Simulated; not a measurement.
# Computed properties of SnSTe (Janus 1T monolayer)

All numbers come from a plane-wave code. No magnetic order. The prototype was imposed, so other structures may be more stable.

SnSTe (Janus 1T monolayer), relaxed with r2SCAN. The sheet's in-plane cell has a = 3.897 Å, b = 3.897 Å (γ = 120.0°), and its outermost atoms lie 3.22 Å apart along the normal. Sn has 3 S at 2.65 Å and 3 Te at 2.89 Å; S has 3 Sn at 2.65 Å; Te has 3 Sn at 2.89 Å.

```yaml
crystal:
  lattice:
    - [3.89703, 0.00000, 0.00000]
    - [-1.94851, 3.37492, 0.00000]
    - [0.00000, 0.00000, 30.14874]
  atoms:
    - { symbol: Sn, position: [0.00000, 0.00000, 0.30311] }
    - { symbol: S, position: [0.33333, 0.66667, 0.34963] }
    - { symbol: Te, position: [0.66667, 0.33333, 0.24281] }
```
Periodic in the plane only; c spans the vacuum.

Relaxed lattice by functional, symmetry kept:

| functional | k mesh | a (Å) | thickness (Å) |
| --- | --- | --- | --- |
| PBE | 12×12×1 | 3.897 | 3.31 |
| r2SCAN | 12×12×1 | 3.897 | 3.22 |
| PBEsol | 12×12×1 | 3.829 | 3.29 |
| LDA | 12×12×1 | 3.797 | 3.28 |

On this one geometry the levels give:

| level | k mesh | gap (eV) | kind | edges | least direct gap (eV) |
| --- | --- | --- | --- | --- | --- |
| LDA | 12×12×1 | none (overlap 0.32) | – | – | – |
| PBE | 12×12×1 | none (overlap 0.25) | – | – | – |
| PBE+SOC | 12×12×1 | none (overlap 0.51) | – | – | – |
| r2SCAN | 12×12×1 | none (overlap 0.09) | – | – | – |
| HSE06 | 6×6×1 | 0.15 | indirect | Γ → M | 0.94 |

All runs use a smearing of 0.02 eV.
Wave cutoffs: 420 eV, 500 eV (r2SCAN).

HSE06 gives an indirect gap of 0.15 eV, from Γ to M; the least direct gap is 0.94 eV at Γ. With PBE+SOC the bands overlap by 0.51 eV (counted from 1, band 36 peaks at Γ and band 37 bottoms out at M): no gap.

The levels disagree on the kind of gap: indirect with HSE06; no gap with LDA, PBE, PBE+SOC, r2SCAN.

Only the levels marked +SOC include spin-orbit coupling.

Overlapping bands make a metal at that level, for which these meshes are coarse; small forces, stresses and energy differences are uncertain.

The meshes of the hybrids are coarse, so their gaps aren't converged to the digits shown.
